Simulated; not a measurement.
Recipe of this trial structure of Lu5F: random cell by space group and Wyckoff sites (I4/mmm, No. 139). Its size is a rough estimate.

```yaml
crystal:
  lattice:
    - [-3.26540, 3.26540, 3.64906]
    - [3.26540, -3.26540, 3.64906]
    - [3.26540, 3.26540, -3.64906]
  atoms:
    - { symbol: Lu, position: [0.21146, 0.21146, 0.42293] }
    - { symbol: Lu, position: [0.78854, 0.78854, 0.57707] }
    - { symbol: Lu, position: [0.21146, 0.78854, 0.00000] }
    - { symbol: Lu, position: [0.78854, 0.21146, 0.00000] }
    - { symbol: Lu, position: [0.50000, 0.50000, 0.00000] }
    - { symbol: F, position: [0.00000, 0.00000, 0.00000] }
```

Theory: DFT PBE, scalar-relativistic, plane waves, PAW. Cutoff 420 eV, Gaussian smearing, Γ-centred meshes. Cell and atoms relax first on a coarse mesh and then on a finer one. In between, the cell is made exact in the group found at 0.06 Å. In metals the finer mesh still leaves noise of several meV/atom or more. The steps can't lower the symmetry of their start. No spin polarisation.

A guess keeps its type if space group and coordination stay and the shape of the cell changes little (axis ratios within about 15 %, angles within 6°); the volume may change.

Question: Does this structure survive the relaxation?

Answer: It doesn't keep its type. The symmetry stays I4/mmm (No. 139). The volume per atom grows by 17.4 %, from 25.9 to 30.5 Å³. The shortest distance goes from 1.95 Å (Lu–F) to 2.37 Å (Lu–F). The ratio c/a of the conventional cell changes by a factor of 0.68. Counting neighbours within 15 % of an atom's shortest distance, the start has F 4, Lu 1/4 and the end F 4, Lu 1/6. In detail, at the end around Lu on a site of symmetry m2m lie 1 F at 2.37 Å, 5 Lu at 3.08–3.35 Å and 2 Lu at 3.80 Å; Lu on a site of symmetry 4/mmm is surrounded by 2 F at 2.98 Å, 4 Lu at 3.17 Å and 8 Lu at 3.80 Å; F has 4 Lu at 2.37 Å and 2 Lu at 2.98 Å.

```
CELL_PARAMETERS angstrom
-3.91788 3.91788 2.97681
3.91788 -3.91788 2.97681
3.91788 3.91788 -2.97681
ATOMIC_POSITIONS crystal
Lu 0.21360 0.21360 0.42720
Lu 0.78640 0.78640 0.57280
Lu 0.21360 0.78640 0.00000
Lu 0.78640 0.21360 0.00000
Lu 0.50000 0.50000 0.00000
F 0.00000 0.00000 0.00000
```

The last run used an 8×8×8 mesh for its 6-atom cell and Gaussian smearing of 0.10 eV. Symmetry constrained the relaxation, so the result can be a saddle point. Another cell of Lu5F relaxed alike, in P-62m, lies 109 meV/atom lower, so this cell isn't the stable form at this level.

In counts of neighbours, a slash parts the counts of unlike sites.

Wall time of the runs with 6 atoms in the input, where recorded: PBE single point, 27 s; PBE cell relaxation (3 runs), 5.5 to 9.3 min each. They ran on one thread of Arm Neoverse N1. Launch command: `dft run input.yaml --threads 1 --pin off --max-ram 2560MiB --backend cpu --events-out ev --progress --plain --runs-dir out`. This isn't a like-for-like benchmark. The hosts were shared with other jobs. The program was a development build.
